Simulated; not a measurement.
Input

```yaml
crystal:
  lattice:
    - [0.0, 3.8838563201, 3.8838563201]
    - [3.8838563201, 0.0, 3.8838563201]
    - [3.8838563201, 3.8838563201, 0.0]
  atoms:
    - { symbol: Na, position: [0.125, 0.125, 0.125] }
    - { symbol: Na, position: [0.875, 0.875, 0.875] }
hamiltonian:
  xc: rpbe
  pseudopotentials:
    kind: paw
    paw:
      Na: "pseudopotentials/Na.paw"
basis:
  ecutwfc: 420
  fft_grid_basis: typed
kpoints:
  mp_grid: { grid: [12, 12, 12], shift: [0, 0, 0] }
magnetization:
  spin_polarized: false
scf:
  occupations: { method: fermi_dirac, width: 0.1 }
```

and its output:

```
Engine: dft, aarch64-unknown-linux-gnu
Pseudopotentials: kind: paw
Pseudopotential: Na, paw, valence charge 9, recommended cutoff 420 eV (normal) 
Functional definition: RPBE
  parameter kappa = 0.804
  parameter beta = 0.06672455060314922
  exchange = rpbe_x(kappa = kappa, mu = beta*pi^2/3)
  correlation = pbe_c(beta = beta)
Crystal: 2 atoms, lattice volume = 117.171 Å³
Basis set: ecut = 420 eV, 2277 PW (Γ)
Bands: 13, of which v1, the nominal top of the filled ones, is band 9 counted from 1 (8 counted from 0)
Symmetry: 48 space group operations
Space group: Fd-3m (ITA 227), of the structure as read, at distance tolerance 4.9e-5 Å
k-points: 72 of 1728
Non-local potential: Na, projectors of the file, l = 0: 3, l = 1: 2, l = 2: 1
PAW form: soft (Blöchl's): semilocal exchange-correlation on the pseudo side does not see the compensation charge
PAW frozen core: Na, regenerated for the run's functional, and the local potential with it (the file was generated under x = pbe(κ = 0.804, μ = 0.2195149727645171), c = pbe(β = 0.06672455060314922))
PAW one-centre angular grid: Na, 110 points (default); XC on 64 Gauss nodes
Initial density: superposition of atomic densities (neutral atoms: chi_scale 0, normalization atom), corrected by the library's trained network
Initial wavefunctions: pseudopotential atomic-orbital guess
Functional: x = rpbe, c = pbe(β = 0.06672455060314922)
SCF iter   1: F=—  HF=-2977.569675 eV  |F-HF|=—  |Δ(HF+E_count)|=         —  Δρ=1.52e-3  dr2=1.43e-3  ethr=1.77e-3  ⟨swp⟩=4.2  Hψ=4540  notcnv=0
SCF iter   2: F=—  HF=-2977.568755 eV  |F-HF|=—  |Δ(HF+E_count)|=   9.21e-4  Δρ=3.75e-4  dr2=2.24e-4  ethr=7.92e-6  ⟨swp⟩=2.0  Hψ=2157  notcnv=0
SCF iter   3: F=—  HF=-2977.569036 eV  |F-HF|=—  |Δ(HF+E_count)|=   2.82e-4  Δρ=1.79e-4  dr2=1.00e-4  ethr=1.25e-6  ⟨swp⟩=2.7  Hψ=1504  notcnv=0
SCF iter   4: F=—  HF=-2977.569116 eV  |F-HF|=—  |Δ(HF+E_count)|=   7.95e-5  Δρ=7.20e-5  dr2=1.89e-5  ethr=5.58e-7  ⟨swp⟩=2.0  Hψ=1051  notcnv=0
SCF iter   5: F=—  HF=-2977.569119 eV  |F-HF|=—  |Δ(HF+E_count)|=   3.33e-6  Δρ=2.09e-5  dr2=6.82e-7  ethr=1.05e-7  ⟨swp⟩=2.0  Hψ=1016  notcnv=0
SCF iter   6: F=-2977.569121 eV  HF=-2977.569121 eV  |F-HF|=1.13e-7  |Δ(HF+E_count)|=   1.91e-6  Δρ=4.50e-6  dr2=3.07e-8  ethr=5.56e-10  ⟨swp⟩=1.0  Hψ=2853  notcnv=0
SCF 1 converged in 6 iterations: F = -2977.569121 eV  dr2 = 3.07e-8
SCF converged after 6 iterations
Free energy (F): -2977.569121 eV
Harris-Foulkes:  -2977.569121 eV  (|F-HF|=1.13e-7)
Internal energy: -2977.531754 eV  (E = F + TS)
E sigma→0 (E₀):  -2977.550438 eV
Entropy (-TS):   -0.037367 eV (-18.683 meV/atom)
Fermi energy:    0.233161 eV
--- Per-component energies (eV) ---
  E_band       = -517.448286
  E_kinetic    = 239.639270
  E_local      = -3250.426386  (includes V_loc(G=0)·N_el)
  E_nonlocal   = 229.446569
  E_hartree    = 1220.197120
  E_xc         = -76.610222
  E_vxc        = -97.696398  (∫ρ·V_xc dr)
  E_paw        = -530.866125  (= ΣΔE_a)
  E_vpaw       = -78.801129  (= ΣTr[D̂ρ^β])
  E_aug_tail   = -0.000076  (compensation charges beyond the density's cutoff)
  E_ewald      = -808.861867
  E_core_change = -0.050037  (= ΣΔE_core)
  E_smearing   = -0.037367  (= −TS)
  E_closure    = 0.000000  (closes the sum)
  Σ components = -2977.569121   (vs F -2977.569121, Δ=0.00e0)
```

Run time: the run behind this (2 atoms in its input) took 1.9 s (wall time) on 2 threads (processor not recorded). The program was a development build.
